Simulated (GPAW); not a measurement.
# MoP (P4/mmm) in GPAW: single point with PBE

Aim: the single point of MoP with PBE.

Program: GPAW 26.7.0. These are calculated values, not measurements. Logs are shortened: lines on timing, memory, paths and dates and some standing lists are left out, and cuts for length are marked. The log counts tension as positive stress, the text compression.

### Step 1. The crystal as given

It takes space group P4/mmm (No. 123, tetragonal). The conventional cell has a = 3.519 Å, b = 3.519 Å, c = 2.541 Å, α = 90.00°, β = 90.00°, γ = 90.00°. Mo (site symmetry 4/mmm) is surrounded by 4 P at 2.49 Å and 2 Mo at 2.54 Å. P (site symmetry 4/mmm) is surrounded by 4 Mo at 2.49 Å and 2 P at 2.54 Å.

The cell was built by a generator and needn't be a form met in nature.

### Step 2. Single point, PBE

Input file run.py:

```python
from ase.io import read
from gpaw import PW
from gpaw.dft import DFT

atoms = read('POSCAR')

dft = DFT(atoms,
          mode=PW(600),
          xc='PBE',
          kpts={'size': (8, 8, 10), 'gamma': True},
          occupations={'name': 'fermi-dirac', 'width': 0.05},
          nbands=20,
          convergence={'density': 1e-05, 'energy': 1e-05},
          maxiter=150,
          txt='gpaw.txt')
print(f'Energy: {dft.calculate_energy():.6f} eV')
print('Forces (eV/A):')
print(dft.calculate_forces().round(4))
print('Stress (eV/A^3):', dft.calculate_stress().round(6))
dft.write_gpw_file('gs.gpw')
```

Input file POSCAR:

```
MoP
1.0
    3.5188000000      0.0000000000      0.0000000000
    0.0000000000      3.5188000000      0.0000000000
    0.0000000000      0.0000000000      2.5413900000
Mo P
1 1
Direct
    0.5000000000      0.5000000000      0.5000000000
    0.0000000000      0.0000000000      0.5000000000
```

Potentials or basis: GPAW PAW data sets (gpaw-data 1.2.1), pw.

The run is started by

```console
$ OMP_NUM_THREADS=1 python run.py
```

gpaw.txt:

```text
Diagonalizing LCAO Hamiltonian
Converting LCAO to pw mode
   .--------.
  /|        |
 * |        |
 P .--Mo----.
 |/        /
 *--------*

Atoms  # Å, Bohr magnetons
|   | symbol |        x |        y |        z |    initial magnetic moments |
|---|--------|----------|----------|----------|-----------------------------|
| 0 |     Mo | 1.759400 | 1.759400 | 1.270695 | ( 0.0000,  0.0000,  0.0000) |
| 1 |      P | 0.000000 | 0.000000 | 1.270695 | ( 0.0000,  0.0000,  0.0000) |

Unit cell  # Å
| periodic |        x |        y |        z |  lengths |    angles |
|----------|----------|----------|----------|----------|-----------|
|      yes | 3.518800 | 0.000000 | 0.000000 | 3.518800 | 90.000000 |
|      yes | 0.000000 | 3.518800 | 0.000000 | 3.518800 | 90.000000 |
|      yes | 0.000000 | 0.000000 | 2.541390 | 2.541390 | 90.000000 |

Number of symmetries: 16
Symmetry operations  # r_c * U_cc + t_c -> r_c
|    | kind |            matrix            |
|----|------|------------------------------|
|  0 |  E   |  1, 0, 0,  0, 1, 0,  0, 0, 1 |
|  1 |  σ   |  1, 0, 0,  0, 1, 0,  0, 0,-1 |
|  2 |  σ   |  1, 0, 0,  0,-1, 0,  0, 0, 1 |
|  3 |  C2  |  1, 0, 0,  0,-1, 0,  0, 0,-1 |
|  4 |  σ   |  0, 1, 0,  1, 0, 0,  0, 0, 1 |
|  5 |  C2  |  0, 1, 0,  1, 0, 0,  0, 0,-1 |
|  6 |  C4  |  0, 1, 0, -1, 0, 0,  0, 0, 1 |
|  7 |  S4  |  0, 1, 0, -1, 0, 0,  0, 0,-1 |
|  8 |  C4  |  0,-1, 0,  1, 0, 0,  0, 0, 1 |
|  9 |  S4  |  0,-1, 0,  1, 0, 0,  0, 0,-1 |
| 10 |  σ   |  0,-1, 0, -1, 0, 0,  0, 0, 1 |
| 11 |  C2  |  0,-1, 0, -1, 0, 0,  0, 0,-1 |
| 12 |  σ   | -1, 0, 0,  0, 1, 0,  0, 0, 1 |
| 13 |  C2  | -1, 0, 0,  0, 1, 0,  0, 0,-1 |
| 14 |  C2  | -1, 0, 0,  0,-1, 0,  0, 0, 1 |
| 15 |  i   | -1, 0, 0,  0,-1, 0,  0, 0,-1 |

BZ-sampling:
  Number of BZ points: 640
  Number of IBZ points: 90

  Monkhorst-Pack size: [8, 8, 10]
  Monkhorst-Pack shift: [0.0625, 0.0625, 0.05]

K-points  # in reciprocal-cell coordinates
|     |                                coordinates |     weight |
|-----|--------------------------------------------|------------|
|   0 | (  0.00000000,   0.00000000,   0.00000000) | 0.00156250 |
|   1 | (  0.00000000,   0.00000000,   0.10000000) | 0.00312500 |
|   2 | (  0.00000000,   0.00000000,   0.20000000) | 0.00312500 |
|   3 | (  0.00000000,   0.00000000,   0.30000000) | 0.00312500 |
|   4 | (  0.00000000,   0.00000000,   0.40000000) | 0.00312500 |
|   5 | (  0.00000000,   0.00000000,   0.50000000) | 0.00156250 |
|   6 | (  0.12500000,   0.00000000,   0.00000000) | 0.00625000 |
|   7 | (  0.12500000,   0.00000000,   0.10000000) | 0.01250000 |
|   8 | (  0.12500000,   0.00000000,   0.20000000) | 0.01250000 |
|   9 | (  0.12500000,   0.00000000,   0.30000000) | 0.01250000 |
| ... |                                            |            |
|  89 | (  0.50000000,   0.50000000,   0.50000000) | 0.00156250 |

Plane wave coefficients: 1072
Cutoff: 600.0 eV

Spin-components: 1 (collinear spins)
Bands:           20
Projectors:      11
Spin-degeneracy: 2
Datatype:        complex128

Parallelization:
  kpt:    1
  domain: 1
  band:   1

Density:
  Valence electrons: 19.0
  Components: 1
  Grid points: [20 20 15]
  Charge: 0.0  # |e|

Potential:
  Grid points: [20 20 15]

species:
  Mo:
    name:    Molybdenum
    Z:       42.0
    valence: 14
    core:    28
    charge:  0.0  # [|e|]
    compensation charges:
      type: gauss
      rc: 0.38  # [Å]
      lmax: 2
    cutoffs:
      filter: 2.16  # [Å]
      core: 1.42  # [Å]
    projectors
    | kind |    occ | energy [eV] | rcut [Å] |
    |------|--------|-------------|----------|
    |   4s |  2.000 |     -64.307 |    1.238 |
    |   5s |  1.000 |      -4.084 |    1.238 |
    |   4p |  6.000 |     -38.491 |    1.296 |
    |   5p |  0.000 |      -1.044 |    1.296 |
    |   4d |  5.000 |      -3.754 |    1.296 |
    |    d |        |      23.458 |    1.296 |

    Using partial waves for Mo as LCAO basis

  P:
    name:    Phosphorus
    Z:       15.0
    valence: 5
    core:    10
    charge:  0.0  # [|e|]
    compensation charges:
      type: gauss
      rc: 0.30  # [Å]
      lmax: 2
    cutoffs:
      filter: 1.69  # [Å]
      core: 1.81  # [Å]
    projectors
    | kind |    occ | energy [eV] | rcut [Å] |
    |------|--------|-------------|----------|
    |   3s |  2.000 |     -13.968 |    0.953 |
    |   3p |  3.000 |      -5.506 |    0.953 |
    |    s |        |      13.244 |    0.953 |
    |    p |        |      21.705 |    0.953 |
    |    d |        |       0.000 |    0.953 |

    Using partial waves for P as LCAO basis

Reference energy: -119436.986290  # eV

eigensolver:
  PPCG
  Converge bands: occupied
  niter=2

density mixing:
  MSR1-Mixer
  Pratt-step length: 0.05
  Maximum mixing coefficient: 0.75
  Old densities: 10
  SVD Regularization: 0.005
  Good broyden scale: 1.0
  Trust region scale: 1.0
  Backstep threshold: 4.0
  History deletion threshold: 6.0
  Fourier metric: weight=20.0, sigma=0.015

occupation numbers:
  Fermi-Dirac:
    width: 0.0500  # eV

poisson solver:
  ecut: 4800.0  # eV

xc functional:
  name: PBE with 2 nearest neighbor stencil

convergence criteria:
- Maximum integral of absolute [dens]ity change: 1e-05 electrons / valence electron
- Maximum [total energy] change in last 3 cyles: 1e-05 eV / valence electron
- Maximum integral of absolute [eigenst]ate change: 4e-08 eV^2 / valence electron
maximum number of iterations: 150

SCF iterations
|iter     | |      energy | eigst |  dens |
|---------|-|-------------|-------|-------|
|iter:   1| |  -16.863892 | +0.41 |       |
|iter:   2| |  -16.595345 | -1.89 | -1.04 |
|iter:   3| |  -16.022194 | -1.44 | -1.10 |
|iter:   4| |  -16.007340 | -2.64 | -1.65 |
|iter:   5| |  -16.002524 | -3.02 | -1.87 |
|iter:   6| |  -16.002981 | -4.21 | -2.37 |
|iter:   7| |  -16.002914 | -5.31 | -3.07 |
|iter:   8| |  -16.002914c| -7.33 | -4.07 |
|iter:   9| |  -16.002914c| -7.46c| -4.71 |
|iter:  10| |  -16.002914c| -8.31c| -5.30c|
SCF steps: 10
Energy contributions relative to reference atoms: (reference = -119436.986290)

Energy contributions:
  Kinetic:          -6.441802
  Coulomb:           3.300277
  Zero:             -0.365372
  External:          0.000000
  Xc:              -12.488219
  Entropy:          -0.015595
  Spinorbit:         0.000000
  ----------------------------
  Free energy:     -16.010711
  Extrapolated:    -16.002914

Forces  # eV/Ang
|        x |       y |       z |
|----------|---------|---------|
| -0.00000 | 0.00000 | 0.00000 |  # Mo   0
|  0.00000 | 0.00000 | 0.00000 |  # P    1

Stress tensor  # eV/Ang^3
|         x |         y |        z |
|-----------|-----------|----------|
| -0.000860 |  0.000000 | 0.000000 |
|  0.000000 | -0.000860 | 0.000000 |
|  0.000000 |  0.000000 | 0.001229 |

Writing to gs.gpw (mode='')

  __  _  _
 | _ |_)|_||  |
 |__||  | ||/\| - 26.7.0

Input parameters:
  mode=PW(ecut=600.0),
  convergence={'density': 1e-05, 'energy': 1e-05},
  kpts=MonkhorstPack(size=(8, 8, 10), gamma=True),
  maxiter=150,
  nbands=20,
  occupations=Occupations(name='fermi-dirac', width=0.05),
  xc=XC(name='PBE')
# Writing to gs.gpw (mode='')
```

Run time: 24 s. Hardware: 1 thread of Arm Neoverse V2, shared host; peak memory 0.18 GiB.

What came out:

| Quantity | Value |
| --- | --- |
| Free energy | -16.0107 eV |
| Pressure | 0.0 GPa |
| Band gap on the k mesh | none (metal or under the smearing width) |

Stress tensor (GPa, compression positive):
```
 0.14  0.00  0.00
 0.00  0.14  0.00
 0.00  0.00 -0.20
```
